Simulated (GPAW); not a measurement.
## Work function of Si(111), 5 bilayers, H below, Cl above at several levels

How far do functional and basis move the work function of Si(111), 5 bilayers, H below, Cl above? Where a layer proves gapped, the work function hangs on where the smearing puts the Fermi level, and the band edges take its place.

Program: GPAW 26.7.0. Level of theory: GPAW, PAW setups; slab in vacuum, relaxation, in the first sound run; inputs show where later runs differ. Results are calculated unless marked as measured.

### Step 1. The starting structure

The cell holds 12 atoms: 1 H, 10 Si and 1 Cl. Cell: a = 3.868 Å, b = 3.868 Å, c = 32.982 Å, α = 90.0°, β = 90.0°, γ = 120.0°. Vacuum lies along c.

### Step 2. Relaxation

The atoms are relaxed first, since the surface dipole, and with it the work function, follows the positions of the outer layers.

Contents of run.py:

```python
import json
import numpy as np
from ase import Atoms
from ase.constraints import FixAtoms
from ase.optimize import BFGS
from gpaw import GPAW, PW

slab = Atoms(
    ['H', 'Si', 'Si', 'Si', 'Si', 'Si', 'Si', 'Si', 'Si', 'Si', 'Si', 'Cl'],
    positions=[
        [0.00000, 0.00000, 8.00000],
        [0.00000, 0.00000, 9.50000],
        [-0.00000, 2.23312, 10.28953],
        [-0.00000, 2.23312, 12.65811],
        [1.93394, 1.11656, 13.44763],
        [1.93394, 1.11656, 15.81621],
        [0.00000, 0.00000, 16.60574],
        [0.00000, 0.00000, 18.97432],
        [-0.00000, 2.23312, 19.76384],
        [-0.00000, 2.23312, 22.13242],
        [1.93394, 1.11656, 22.92195],
        [1.93394, 1.11656, 24.98195]],
    cell=[[3.86787, 0.0, 0.0], [-1.93394, 3.34968, 0.0], [0.0, 0.0, 32.98195]],
    pbc=[True, True, False])

slab.calc = GPAW(mode=PW(500), xc='PBE', kpts={'size': (9, 9, 1), 'gamma': True},
                 occupations={'name': 'fermi-dirac', 'width': 0.1}, nbands='200%',
                 convergence={'density': 1e-05}, maxiter=200,
                 poissonsolver={'dipolelayer': 'xy'},
                 symmetry={'tolerance': 1e-3}, txt='slab.txt')
result = {}
slab.set_constraint(FixAtoms([]))
path = []
opt = BFGS(slab, maxstep=0.2)
opt.attach(lambda: path.append((slab.get_potential_energy(), slab.positions.tolist(), slab.get_forces().tolist())))
result['relaxed'] = bool(opt.run(fmax=0.03, steps=40))
result['path'] = path
energy = slab.get_potential_energy()
fermi = slab.calc.get_fermi_level()
v = slab.calc.get_electrostatic_potential().mean((0, 1)) - fermi
n = slab.calc.get_pseudo_density().mean((0, 1))
L = slab.cell[2, 2]
z = np.arange(len(v)) * L / len(v)
low, high = slab.positions[:, 2].min(), slab.positions[:, 2].max()
below, above = np.interp([low - 5.8, high + 5.8], z, v)
slopes = [np.interp(x, z, np.gradient(v, z)) for x in (low - 5.8, high + 5.8)]
eps = np.array([[slab.calc.get_eigenvalues(k, s) for k in range(len(slab.calc.get_ibz_k_points()))]
                for s in range(slab.calc.get_number_of_spins())]) - fermi
top, bottom = eps[eps < 0].max(), eps[eps > 0].min()
dipole = slab.get_dipole_moment()[2]
print(f'energy {energy:.4f} eV, Fermi level {fermi:.4f} eV, dipole {dipole:.5f} e A')
print(f'potential 5.8 A off the faces, from the Fermi level: lower {below:.4f} eV, upper {above:.4f} eV')
print(f'slope of the potential there: lower {slopes[0]:.5f}, upper {slopes[1]:.5f} eV/A')
print(f'nearest levels on the mesh: {top:.4f} and {bottom:.4f} eV')
print('magnetic moment', round(slab.get_magnetic_moment(), 3))
result.update(energy=energy, fermi=fermi, dipole=dipole, below=below, above=above, slopes=slopes, edges=[top, bottom],
              z=z.tolist(), v=v.tolist(), n=n.tolist(), positions=slab.positions.tolist(),
              forces=slab.get_forces(apply_constraint=False).tolist(), moments=slab.get_magnetic_moments().tolist())
json.dump(result, open('result.json', 'w'))
```

Command:

```sh
OMP_NUM_THREADS=1 OPENBLAS_NUM_THREADS=1 python run.py
```

The log of the run:

```text
Step          Energy          fmax
BFGS:    0      -60.419952        0.449992
BFGS:    1      -60.425047        0.205613
BFGS:    2      -60.426790        0.063077
BFGS:    3      -60.426946        0.062523
BFGS:    4      -60.427362        0.036170
BFGS:    5      -60.427453        0.026636
energy -60.4264 eV, Fermi level 0.5610 eV, dipole -0.07991 e A
potential 5.8 A off the faces, from the Fermi level: lower 4.2956 eV, upper 5.4097 eV
slope of the potential there: lower -0.00000, upper 0.00008 eV/A
nearest levels on the mesh: -0.3896 and 0.4732 eV
magnetic moment 0.0
```

Elapsed: 20 min, on 1 thread of Arm Neoverse N1, shared host; peak memory 0.44 GiB.

Step by step:

| step | energy less that of the first step (eV) | largest force (eV/Å) |
| --- | --- | --- |
| 1 | 0.0000 | 0.4500 |
| 2 | -0.0051 | 0.2056 |
| 3 | -0.0069 | 0.0631 |
| 4 | -0.0071 | 0.0625 |
| 5 | -0.0075 | 0.0362 |
| 6 | -0.0076 | 0.0266 |

The atoms that moved most (Å):

| atom | dx | dy | dz | length |
| --- | --- | --- | --- | --- |
| Si2 | 0.000 | 0.000 | 0.014 | 0.014 |
| Si11 | 0.000 | 0.000 | -0.013 | 0.013 |
| Si3 | 0.000 | 0.000 | -0.011 | 0.011 |
| Cl12 | 0.000 | 0.000 | 0.009 | 0.009 |
| Si4 | 0.000 | 0.000 | -0.008 | 0.008 |
| H1 | 0.000 | 0.000 | 0.006 | 0.006 |
| Si10 | 0.000 | 0.000 | 0.005 | 0.005 |

This step gave:

* dipole along the normal: -0.07991 e·Å
* levels nearest the Fermi level on the mesh: -0.3896, 0.4732 eV from the Fermi level
* upper work function: 5.410 eV
* lower work function: 4.296 eV
* upper ionisation energy: 5.799 eV

The electrostatic potential energy of an electron (without an applied field's), less the Fermi level, planar mean oscillates, so the rows of the table below give means over windows of 3.2 Å about each position, cut where the curve ends. Its maxima inside the range that stand out by 2 % of the span (Å: eV): 11.4: 1.68, 14.6: 1.74, 17.8: 1.73, 20.9: 1.71, 24.1: 2.02, 32.4: 5.41. Its minima: 9.7: -12.2, 13.3: -11.9, 16.0: -12.0, 19.6: -11.9, 22.3: -12.1, 25.0: -10.2.

Table of electrostatic potential energy of an electron (without an applied field's), less the Fermi level, planar mean by z; means over each step:

| z (Å) | electrostatic potential energy of an electron (without an applied field's), less the Fermi level, planar mean (eV) |
| --- | --- |
| 1.60 | 4.33 |
| 4.80 | 4.29 |
| 8.00 | 0.566 |
| 11.20 | -5.60 |
| 14.40 | -5.51 |
| 17.60 | -5.54 |
| 20.80 | -5.55 |
| 24.00 | -4.87 |
| 27.20 | 5.05 |
| 30.40 | 5.41 |

Pseudo valence density, planar mean against z:

| z (Å) | pseudo valence density, planar mean (e/Å³) |
| --- | --- |
| 5 | 1.6e-5 |
| 6 | 3.3e-4 |
| 7 | 0.00727 |
| 8 | 0.103 |
| 9 | 0.165 |
| 10 | 0.312 |
| 11 | 0.147 |
| 12 | 0.154 |
| 13 | 0.315 |
| 14 | 0.165 |
| 15 | 0.137 |
| 16 | 0.287 |
| 17 | 0.184 |
| 18 | 0.126 |
| 19 | 0.247 |
| 20 | 0.202 |
| 21 | 0.120 |
| 22 | 0.218 |
| 23 | 0.224 |
| 24 | 0.152 |
| 25 | 0.348 |
| 26 | 0.0683 |
| 27 | 0.00194 |
| 28 | 5.7e-5 |
| 29 | 2.2e-6 |

The relaxation lowered the energy of the cell by 0.00758 eV (energies extrapolated to zero smearing; the optimiser's log prints free energies). The largest force left on a free atom is 0.027 eV/Å.

### Step 3. The slab's potential

The work function is the vacuum plateau of the electrostatic potential less the Fermi level; a dipole layer lets the two faces have plateaus of their own.

This step: GPAW, PAW setups; slab in vacuum (GPAW 26.7.0).

Edit run.py of step 2 so:

```diff
@@ -3,4 +3,2 @@
 from ase import Atoms
-from ase.constraints import FixAtoms
-from ase.optimize import BFGS
 from gpaw import GPAW, PW
@@ -10,14 +8,14 @@
     positions=[
-        [0.00000, 0.00000, 8.00000],
-        [0.00000, 0.00000, 9.50000],
-        [-0.00000, 2.23312, 10.28953],
-        [-0.00000, 2.23312, 12.65811],
-        [1.93394, 1.11656, 13.44763],
-        [1.93394, 1.11656, 15.81621],
-        [0.00000, 0.00000, 16.60574],
-        [0.00000, 0.00000, 18.97432],
-        [-0.00000, 2.23312, 19.76384],
-        [-0.00000, 2.23312, 22.13242],
-        [1.93394, 1.11656, 22.92195],
-        [1.93394, 1.11656, 24.98195]],
+        [0.00000, 0.00000, 8.00585],
+        [-0.00000, -0.00000, 9.51425],
+        [0.00000, 2.23312, 10.27837],
+        [0.00000, 2.23312, 12.64972],
+        [1.93394, 1.11656, 13.44552],
+        [1.93394, 1.11656, 15.81551],
+        [0.00000, -0.00000, 16.60554],
+        [-0.00000, 0.00000, 18.97363],
+        [0.00000, 2.23312, 19.76539],
+        [0.00000, 2.23312, 22.13775],
+        [1.93394, 1.11656, 22.90928],
+        [1.93394, 1.11656, 24.99092]],
     cell=[[3.86787, 0.0, 0.0], [-1.93394, 3.34968, 0.0], [0.0, 0.0, 32.98195]],
@@ -31,8 +29,2 @@
 result = {}
-slab.set_constraint(FixAtoms([]))
-path = []
-opt = BFGS(slab, maxstep=0.2)
-opt.attach(lambda: path.append((slab.get_potential_energy(), slab.positions.tolist(), slab.get_forces().tolist())))
-result['relaxed'] = bool(opt.run(fmax=0.03, steps=40))
-result['path'] = path
 energy = slab.get_potential_energy()
```

The log of the run:

```text
energy -60.4264 eV, Fermi level 0.5611 eV, dipole -0.07971 e A
potential 5.8 A off the faces, from the Fermi level: lower 4.2953 eV, upper 5.4099 eV
slope of the potential there: lower -0.00002, upper 0.00009 eV/A
nearest levels on the mesh: -0.3896 and 0.4732 eV
magnetic moment 0.0
```

The job ended after 7.1 min (1 thread; peak memory 0.42 GiB).

This step gave:

| Quantity | Value |
| --- | --- |
| dipole along the normal | -0.07971 e·Å |
| lower work function | 4.295 eV |
| upper ionisation energy | 5.800 eV |

Electrostatic potential energy of an electron (without an applied field's), less the Fermi level, planar mean against z:

z (Å), electrostatic potential energy of an electron (without an applied field's), less the Fermi level, planar mean (eV) and a bar from the least value:
```
        0        4.9 #############################
        1        4.3 ############################
        2        4.3 ############################
        3        4.3 ############################
        4        4.3 ############################
        5        4.3 ############################
        6        4.3 ############################
        7        4.2 ############################
        8        2.0 ########################
        9       -3.4 ###############
       10      -12.2 
       11       -0.7 ####################
       12       -1.5 ##################
       13      -11.8 #
       14       -2.8 ################
       15        0.2 #####################
       16      -11.9 
       17       -5.5 ###########
       18        1.3 #######################
       19      -11.5 #
       20       -8.3 #######
       21        1.7 ########################
       22       -9.8 ####
       23      -10.6 ###
       24        1.8 ########################
       25      -10.0 ####
       26        4.4 ############################
       27        5.4 ##############################
       28        5.4 ##############################
       29        5.4 ##############################
       30        5.4 ##############################
       31        5.4 ##############################
       32        5.4 ##############################
```

Pseudo valence density, planar mean against z:

| z (Å) | pseudo valence density, planar mean (e/Å³) |
| --- | --- |
| 5 | 1.6e-5 |
| 6 | 3.2e-4 |
| 7 | 0.00727 |
| 8 | 0.103 |
| 9 | 0.165 |
| 10 | 0.312 |
| 11 | 0.147 |
| 12 | 0.154 |
| 13 | 0.315 |
| 14 | 0.165 |
| 15 | 0.137 |
| 16 | 0.287 |
| 17 | 0.184 |
| 18 | 0.126 |
| 19 | 0.247 |
| 20 | 0.202 |
| 21 | 0.120 |
| 22 | 0.218 |
| 23 | 0.224 |
| 24 | 0.152 |
| 25 | 0.348 |
| 26 | 0.0683 |
| 27 | 0.00194 |
| 28 | 5.7e-5 |
| 29 | 2.2e-6 |

The layer is gapped, so the Fermi level lies somewhere inside the gap, set by smearing and numerics, and these work functions are no property of the material; the band edges below the vacuum level are. The potential is flat to 8.8e-5 eV/Å where it is read, so the vacuum is wide enough.

### Step 4. Self-consistent run: xc = "RPBE"

The same geometry under RPBE, to see how far the functional moves the levels against the vacuum.

Edit run.py of step 3 so:

```diff
@@ -23,3 +23,3 @@
 
-slab.calc = GPAW(mode=PW(500), xc='PBE', kpts={'size': (9, 9, 1), 'gamma': True},
+slab.calc = GPAW(mode=PW(500), xc='RPBE', kpts={'size': (9, 9, 1), 'gamma': True},
                  occupations={'name': 'fermi-dirac', 'width': 0.1}, nbands='200%',
```

The log of the run:

```text
energy -57.2798 eV, Fermi level 0.6532 eV, dipole -0.07808 e A
potential 5.8 A off the faces, from the Fermi level: lower 4.2346 eV, upper 5.3264 eV
slope of the potential there: lower -0.00002, upper 0.00009 eV/A
nearest levels on the mesh: -0.4204 and 0.5052 eV
magnetic moment 0.0
```

Elapsed: 6.8 min, on 1 thread; peak memory 0.42 GiB.

Numbers from this step:

- dipole along the normal: -0.07808 e·Å
- levels nearest the Fermi level on the mesh: -0.4204, 0.5052 eV from the Fermi level
- upper work function: 5.326 eV
- lower work function: 4.235 eV
- upper ionisation energy: 5.747 eV

The electrostatic potential energy of an electron (without an applied field's), less the Fermi level, planar mean oscillates, so the rows of the table below give means over windows of 3.2 Å about each position, cut where the curve ends. Its maxima inside the range that stand out by 2 % of the span (Å: eV): 11.4: 1.57, 14.6: 1.63, 17.8: 1.63, 20.9: 1.60, 24.1: 1.90, 32.4: 5.33. Its minima: 9.7: -12.3, 13.3: -12.0, 16.0: -12.1, 19.6: -12.0, 22.3: -12.2, 25.0: -10.3.

The electrostatic potential energy of an electron (without an applied field's), less the Fermi level, planar mean by z; means over each step:

| z (Å) | electrostatic potential energy of an electron (without an applied field's), less the Fermi level, planar mean (eV) |
| --- | --- |
| 1.60 | 4.27 |
| 4.80 | 4.23 |
| 8.00 | 0.484 |
| 11.20 | -5.71 |
| 14.40 | -5.62 |
| 17.60 | -5.65 |
| 20.80 | -5.66 |
| 24.00 | -4.98 |
| 27.20 | 4.97 |
| 30.40 | 5.33 |

Pseudo valence density, planar mean against z:

| z (Å) | pseudo valence density, planar mean (e/Å³) |
| --- | --- |
| 5 | 1.7e-5 |
| 6 | 3.4e-4 |
| 7 | 0.00726 |
| 8 | 0.104 |
| 9 | 0.165 |
| 10 | 0.312 |
| 11 | 0.147 |
| 12 | 0.154 |
| 13 | 0.315 |
| 14 | 0.165 |
| 15 | 0.137 |
| 16 | 0.287 |
| 17 | 0.184 |
| 18 | 0.126 |
| 19 | 0.248 |
| 20 | 0.202 |
| 21 | 0.120 |
| 22 | 0.219 |
| 23 | 0.224 |
| 24 | 0.152 |
| 25 | 0.348 |
| 26 | 0.0682 |
| 27 | 0.00198 |
| 28 | 6.1e-5 |
| 29 | 2.4e-6 |

Force by atom:

| atom | x (eV/Å) | y (eV/Å) | z (eV/Å) | size |
| --- | --- | --- | --- | --- |
| H1 | 0.000 | 0.000 | -0.027 | 0.027 |
| Si2 | 0.000 | 0.000 | -0.075 | 0.075 |
| Si3 | 0.000 | 0.000 | 0.013 | 0.013 |
| Si4 | 0.000 | 0.000 | -0.004 | 0.004 |
| Si5 | 0.000 | 0.000 | -0.026 | 0.026 |
| Si6 | 0.000 | 0.000 | -0.014 | 0.014 |
| Si7 | 0.000 | 0.000 | -0.005 | 0.005 |
| Si8 | 0.000 | 0.000 | 0.008 | 0.008 |
| Si9 | 0.000 | 0.000 | 0.004 | 0.004 |
| Si10 | 0.000 | 0.000 | -0.024 | 0.024 |
| Si11 | 0.000 | 0.000 | -0.007 | 0.007 |
| Cl12 | 0.000 | 0.000 | 0.157 | 0.157 |

The highest filled level lies 0.420 eV under the Fermi level, so the ionisation energy from the upper face is 5.326 + 0.420 = 5.747 eV, against 5.800 eV in the base run.

### Step 5. OptPBE vdW: xc = "optPBE-vdW"

The same geometry under optPBE-vdW, to see how far the functional moves the levels against the vacuum (the van der Waals functionals take revPBE setups).

Edit run.py of step 4 so:

```diff
@@ -23,3 +23,3 @@
 
-slab.calc = GPAW(mode=PW(500), xc='RPBE', kpts={'size': (9, 9, 1), 'gamma': True},
+slab.calc = GPAW(mode=PW(500), xc='optPBE-vdW', kpts={'size': (9, 9, 1), 'gamma': True},
                  occupations={'name': 'fermi-dirac', 'width': 0.1}, nbands='200%',
```

The log of the run:

```text
energy -119.0171 eV, Fermi level 0.4840 eV, dipole -0.07836 e A
potential 5.8 A off the faces, from the Fermi level: lower 4.5059 eV, upper 5.6017 eV
slope of the potential there: lower -0.00002, upper 0.00009 eV/A
nearest levels on the mesh: -0.4476 and 0.5309 eV
magnetic moment 0.0
```

The job ended after 7.8 min (1 thread; peak memory 0.75 GiB).

This step gave:

* dipole along the normal: -0.07836 e·Å
* levels nearest the Fermi level on the mesh: -0.4476, 0.5309 eV from the Fermi level
* upper work function: 5.602 eV
* lower work function: 4.506 eV
* upper ionisation energy: 6.049 eV

The highest filled level lies 0.448 eV under the Fermi level, so the ionisation energy from the upper face is 5.602 + 0.448 = 6.049 eV, against 5.800 eV in the base run.

### Step 6. Self-consistent run: xc = "revPBE"

The same geometry under revPBE, to see how far the functional moves the levels against the vacuum.

Edit run.py of step 5 so:

```diff
@@ -23,3 +23,3 @@
 
-slab.calc = GPAW(mode=PW(500), xc='optPBE-vdW', kpts={'size': (9, 9, 1), 'gamma': True},
+slab.calc = GPAW(mode=PW(500), xc='revPBE', kpts={'size': (9, 9, 1), 'gamma': True},
                  occupations={'name': 'fermi-dirac', 'width': 0.1}, nbands='200%',
```

The log of the run:

```text
energy -57.6483 eV, Fermi level 0.6421 eV, dipole -0.07822 e A
potential 5.8 A off the faces, from the Fermi level: lower 4.2247 eV, upper 5.3185 eV
slope of the potential there: lower -0.00002, upper 0.00009 eV/A
nearest levels on the mesh: -0.4117 and 0.4962 eV
magnetic moment 0.0
```

It took 6.8 min on 1 thread; peak memory 0.42 GiB.

Numbers from this step:

```yaml
dipole_along_the_normal: -0.07822 e·Å
levels_nearest_the_fermi_level_on_the_mesh: -0.4117, 0.4962 eV from the Fermi level
upper_work_function: 5.319 eV
lower_work_function: 4.225 eV
upper_ionisation_energy: 5.730 eV
```

Electrostatic potential energy of an electron (without an applied field's), less the Fermi level, planar mean against z:

z (Å), electrostatic potential energy of an electron (without an applied field's), less the Fermi level, planar mean (eV) and a bar from the least value:
```
        0        4.8 #############################
        1        4.2 ############################
        2        4.2 ############################
        3        4.2 ############################
        4        4.2 ############################
        5        4.2 ############################
        6        4.2 ############################
        7        4.1 ############################
        8        2.0 ########################
        9       -3.5 ###############
       10      -12.3 
       11       -0.8 ####################
       12       -1.6 ##################
       13      -11.8 #
       14       -2.9 ################
       15        0.1 #####################
       16      -12.0 
       17       -5.5 ###########
       18        1.2 #######################
       19      -11.5 #
       20       -8.4 #######
       21        1.6 ########################
       22       -9.8 ####
       23      -10.7 ###
       24        1.7 ########################
       25      -10.1 ####
       26        4.3 ############################
       27        5.3 ##############################
       28        5.3 ##############################
       29        5.3 ##############################
       30        5.3 ##############################
       31        5.3 ##############################
       32        5.3 ##############################
```

The highest filled level lies 0.412 eV under the Fermi level, so the ionisation energy from the upper face is 5.319 + 0.412 = 5.730 eV, against 5.800 eV in the base run.

### Step 7. Self-consistent run: xc = "vdW-DF2"

The same geometry under vdW-DF2, to see how far the functional moves the levels against the vacuum (the van der Waals functionals take revPBE setups).

Edit run.py of step 6 so:

```diff
@@ -23,3 +23,3 @@
 
-slab.calc = GPAW(mode=PW(500), xc='revPBE', kpts={'size': (9, 9, 1), 'gamma': True},
+slab.calc = GPAW(mode=PW(500), xc='vdW-DF2', kpts={'size': (9, 9, 1), 'gamma': True},
                  occupations={'name': 'fermi-dirac', 'width': 0.1}, nbands='200%',
```

The log of the run:

```text
energy -325.7744 eV, Fermi level 0.4294 eV, dipole -0.07892 e A
potential 5.8 A off the faces, from the Fermi level: lower 4.6708 eV, upper 5.7743 eV
slope of the potential there: lower -0.00002, upper 0.00009 eV/A
nearest levels on the mesh: -0.5287 and 0.6112 eV
magnetic moment 0.0
```

Wall time 7.8 min (1 thread); peak memory 0.75 GiB.

Numbers from this step:

| Item | Value |
| --- | --- |
| dipole along the normal | -0.07892 e·Å |
| levels nearest the Fermi level on the mesh | -0.5287, 0.6112 eV from the Fermi level |
| upper work function | 5.774 eV |
| lower work function | 4.671 eV |
| upper ionisation energy | 6.303 eV |

The highest filled level lies 0.529 eV under the Fermi level, so the ionisation energy from the upper face is 5.774 + 0.529 = 6.303 eV, against 5.800 eV in the base run.

(Continued in part 2 of 2.)

[Logs are printed without paths, hosts, clocks, repeated set-up lines and the standing remarks that a program may print on its own settings, such as how far it seeks lower states.]

[Hosts, paths, dates, database ids (printed as entryN), source tags and the programs' standing remarks are cut or masked in the printed files.]
